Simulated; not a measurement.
**Ta2SN4: competing structures**

These are results of an electronic-structure code, DFT PBE, scalar-relativistic, plane waves, PAW, not measurements. All cells share a 420 eV cutoff and Γ-centred k meshes spaced at most about 0.3 Å⁻¹ (about 0.25 or finer for metals, 2π included). No spin polarisation.

Energies over the elements count from the elements' standard structures at the same level (N₂ as a molecule), with no fitted energy shifts.

All energies are static (0 K, no zero-point motion). Larger cells and other orderings weren't all tried, so the list isn't exhaustive. Weakly bound directions are ill-defined at this level, which has no dispersion term (P1, Cm), and this can change margins and order among such cells. These runs have no spin–orbit coupling, which can matter for Ta. Kohn–Sham gaps at this level usually fall short of measured ones. The reference form of S is held partly by dispersion forces, which this level lacks.

Invented guesses were relaxed alike, and ends that match in structure were merged. ΔE counts from the first row. Coordination counts N atoms around S and Ta (those within 1.25 times the shortest such distance or 1.15 times the sum of covalent radii; the shortest distance is added where it is long for a bond). The ends were matched against large subsets of the Crystallography Open Database and the Materials Project, so a missing match doesn't prove that a structure is unreported.

```tsv
#	reached from	type and space group	atoms	Å³/atom	coordination	ΔE (meV/atom)	gap on mesh (eV)	in databases
1	a relaxed cell, shaken at random and relaxed again	P1 (No. 1)	7	18.3	Ta 4, S 2	0	1.85	no match
2	MgIn2Te4 type (Cm)	Cm (No. 8)	7	19.4	Ta 4, S 2	37	1.95	no match
3	LiCo2O4 type (P-1), changed on relaxing	P2/m (No. 10)	7	14.7	Ta 6, S 2	106	0.00	no match
4	NaMn2O4 type (P-1)	P-1 (No. 2)	7	12.9	Ta 6, S 4 from 2.1 Å	182	0.00	no match
```

The lowest: Space group P1 (No. 1), triclinic, a = 4.825 Å, b = 4.829 Å, c = 5.748 Å, α = 100.9°, β = 100.6°, γ = 96.1°. Ta on its first site has 2 N at 1.90 Å, 2 N at 2.04–2.05 Å, 1 S at 2.74 Å and 1 Ta at 3.13 Å; Ta on its second site has 2 N at 1.90 Å, 2 N at 2.04–2.05 Å, 1 S at 2.75 Å and 1 Ta at 3.13 Å; around S lie 2 N at 1.72 Å and 2 Ta at 2.74–2.75 Å; around N on its first site lie 2 Ta at 1.90 Å; around N on its second site lie 1 S at 1.72 Å and 2 Ta at 2.04–2.05 Å; 2 more sites not described. Its energy over the elements is −0.316 eV/atom. It lies below the elements, which doesn't yet make it stable against other compounds or structures. An observed structure of this formula, if there is one, may be missing.

```xyz
7
Lattice="4.8253 0.0000 0.0000 -0.5151 4.8013 0.0000 -1.0548 -1.2035 5.5207" Properties=species:S:1:pos:R:3 pbc="T T T"
Ta    0.2863    3.0923    2.9107
Ta    3.0205    0.7667    2.9013
S     3.0895    2.8160    4.7393
N     4.1671    1.8450    1.8289
N    -0.6469   -0.6302    3.8566
N     1.8163   -0.3888    1.9864
N     1.8041    2.0889    3.8596
```

The second: Space group Cm (No. 8), monoclinic, a = 6.441 Å, b = 7.200 Å, c = 6.081 Å, β = 105.4°. Around Ta lie 2 N at 1.90 Å and 2 N at 2.03 Å; around S lie 2 N at 1.74 Å; N on a site of symmetry 1 is surrounded by 2 Ta at 1.90 Å; N on a site of symmetry m has 1 S at 1.74 Å and 2 Ta at 2.03 Å; 1 more site not described. Counting N atoms around S and Ta, the first and the second both have Ta 4, S 2. Cells relaxed within their symmetry can be saddle points.

```
Ta S N
1.0
     3.22040   -3.60007    0.00000
     3.22040    3.60007    0.00000
    -1.61025    0.00000    5.86404
Ta S N
2 1 4
Direct
  0.27494 0.77479 0.52833
  0.77479 0.27494 0.52833
  0.85727 0.85727 0.85684
  0.99362 0.47045 0.35718
  0.03610 0.03610 0.68605
  0.47045 0.99362 0.35718
  0.59284 0.59284 0.68608
```

Some types were kept out of the candidates beforehand, so the set may lack a known form.
